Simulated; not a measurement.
The calculation used DFT PBE, scalar-relativistic, plane waves, PAW. All cells share a 420 eV cutoff and Γ-centred k meshes spaced at most about 0.3 Å⁻¹ (about 0.25 or finer for metals, 2π included). No spin polarisation.

Each guess is relaxed in cell and atoms at zero pressure, on a coarse mesh first where it starts far from rest and then on a converged one. The steps can't lower the symmetry of the start, but it can rise. Energies are static (0 K, no zero-point motion).

Two unrelaxed guesses for Ga₄TeO:

A.

```yaml
crystal:
  lattice:
    - [3.59638, 0.00000, 0.00000]
    - [-1.79819, 3.11456, 0.00000]
    - [0.00000, 0.00000, 9.26496]
  atoms:
    - { symbol: Ga, position: [0.00000, 0.00000, 0.70717] }
    - { symbol: Ga, position: [0.66667, 0.33333, 0.79860] }
    - { symbol: Ga, position: [0.66667, 0.33333, 0.20140] }
    - { symbol: Ga, position: [0.00000, 0.00000, 0.29283] }
    - { symbol: Te, position: [0.00000, 0.00000, 0.00000] }
    - { symbol: O, position: [0.66667, 0.33333, 0.50000] }
```

B.

```yaml
crystal:
  lattice:
    - [5.57339, 0.00000, 0.00000]
    - [-2.78670, 4.82670, 0.00000]
    - [0.00000, 0.00000, 4.84694]
  atoms:
    - { symbol: Ga, position: [0.33333, 0.66667, 0.25140] }
    - { symbol: Ga, position: [0.33333, 0.66667, 0.74860] }
    - { symbol: Ga, position: [0.66667, 0.33333, 0.74860] }
    - { symbol: Ga, position: [0.66667, 0.33333, 0.25140] }
    - { symbol: Te, position: [0.00000, 0.00000, 0.00000] }
    - { symbol: O, position: [0.00000, 0.00000, 0.50000] }
```

Task: Where do they end, and which end is lower?

Result: A ends lower, by 0.34 eV/atom. A: P-6m2 at 17.3 Å³/atom → P-6m2 at 19.6 Å³/atom; B: P6/mmm at 21.7 Å³/atom → P6/mmm at 19.3 Å³/atom. The shortest distance is 2.32 Å (Ga–O) in the end of A and 2.50 Å (Ga–Ga) in the end of B. End of A. Conventional cell: a = 3.118 Å, c = 13.946 Å. Ga on its first site has 3 O at 2.32 Å, 1 Ga at 2.92 Å and 9 Ga at 3.12 Å; around Te lie 6 Te at 3.12 Å and 6 Ga at 3.47 Å; around O lie 6 Ga at 2.32 Å; 1 more site not described. End of B. Conventional cell: a = 5.114 Å, c = 5.106 Å. Around Ga lie 2 Ga at 2.50–2.60 Å, 3 Ga at 2.95 Å, 3 O at 3.21 Å and 3 Te at 3.23 Å; Te is surrounded by 2 O at 2.55 Å and 12 Ga at 3.23 Å; O has 2 Te at 2.55 Å and 12 Ga at 3.21 Å.

Ends held by symmetry can be saddle points. Neither end is the lowest form computed: that has space group P1 (No. 1) and lies 242 meV/atom below the better end. These runs have no spin–orbit coupling, which can matter for Te. Some candidate types were left out of the draw beforehand, so a known form may be missing.
